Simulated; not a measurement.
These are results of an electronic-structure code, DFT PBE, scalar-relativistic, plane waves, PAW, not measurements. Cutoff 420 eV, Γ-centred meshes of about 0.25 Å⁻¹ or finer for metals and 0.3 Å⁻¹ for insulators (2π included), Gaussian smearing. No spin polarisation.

Relaxed forms of LuAl₃N₄:

Cell 1. Space group I-42m (No. 121), tetragonal, a = 4.628 Å, c = 9.009 Å. Around Lu lie 4 N at 2.17 Å and 12 Al at 3.23–3.27 Å; Al on a site of symmetry -42m has 4 N at 1.92 Å, 8 Al at 3.23 Å and 4 Lu at 3.27 Å; Al on a site of symmetry -4 has 4 N at 1.94 Å, 4 Lu at 3.23 Å and 8 Al at 3.23–3.27 Å; N is surrounded by 3 Al at 1.92–1.94 Å and 1 Lu at 2.17 Å.

Cell 2. Space group P3m1 (No. 156), trigonal, a = 3.204 Å, c = 10.502 Å. Lu is surrounded by 3 N at 2.11 Å, 3 N at 2.65 Å, 3 Al at 3.19 Å and 6 Lu at 3.20 Å; Al on its first site is surrounded by 4 N at 1.87–1.98 Å, 9 Al at 3.11–3.20 Å and 3 Lu at 3.19 Å; Al on its second site is surrounded by 4 N at 1.87–1.95 Å; N on its first site has 4 Al at 1.87–1.95 Å; 4 more sites not described.

Cell 3. Space group Pmn2_1 (No. 31), orthorhombic, a = 6.583 Å, b = 5.674 Å, c = 5.144 Å. Lu is surrounded by 4 N at 2.17–2.28 Å, 1 N at 2.86 Å and 12 Al at 3.15–3.31 Å; Al on a site of symmetry m has 4 N at 1.88–1.97 Å, 6 Al at 3.15–3.18 Å, 4 Lu at 3.18–3.31 Å and 1 N at 3.24 Å; Al on a site of symmetry 1 has 4 N at 1.89–1.99 Å, 8 Al at 3.15–3.41 Å, 4 Lu at 3.15–3.29 Å and 1 N at 3.25 Å; N on a site of symmetry m is surrounded by 3 Al at 1.91–1.92 Å and 1 Lu at 2.19 Å; 2 more sites not described.

Their energies and Kohn–Sham gaps, in order of energy:

```tsv
row	ΔE (meV/atom)	gap on mesh (eV)
a	0	3.21
b	51	2.87
c	73	2.66
```

Question: Which row belongs to which cell?

Answer: Row a is cell 3, row b is cell 2, row c is cell 1. Counting N atoms around Al and Lu (those within 1.25 times the shortest such distance or 1.15 times the sum of covalent radii; a plus sign parts nearer from farther groups): cell 1 (I-42m, 12.1 Å³/atom) has Lu 4, Al 4; cell 2 (P3m1, 11.7 Å³/atom) has Lu 3+3, Al 4; cell 3 (Pmn2_1, 12.0 Å³/atom) has Lu 4+1, Al 4.

Gaps are read on each cell's k mesh and can be smaller between its points; Kohn–Sham gaps at this level usually fall short of measured ones. With atoms moved at random, cell 2 and cell 3 came back. Cell 1 had no clear such test and can be a saddle point.

Run times: 3 of the runs behind this (PBE cell relaxation; inputs of 8 to 16 atoms) needed 2.5 to 10 min of wall time each, on one thread of Intel Xeon at 2.5 GHz (Skylake/Cascade Lake). Launch command: `dft run input.yaml --threads 1 --pin off --max-ram 2560MiB --backend cpu --events-out ev --progress --plain --runs-dir out`. The hosts were shared with other jobs. The program was a development build.
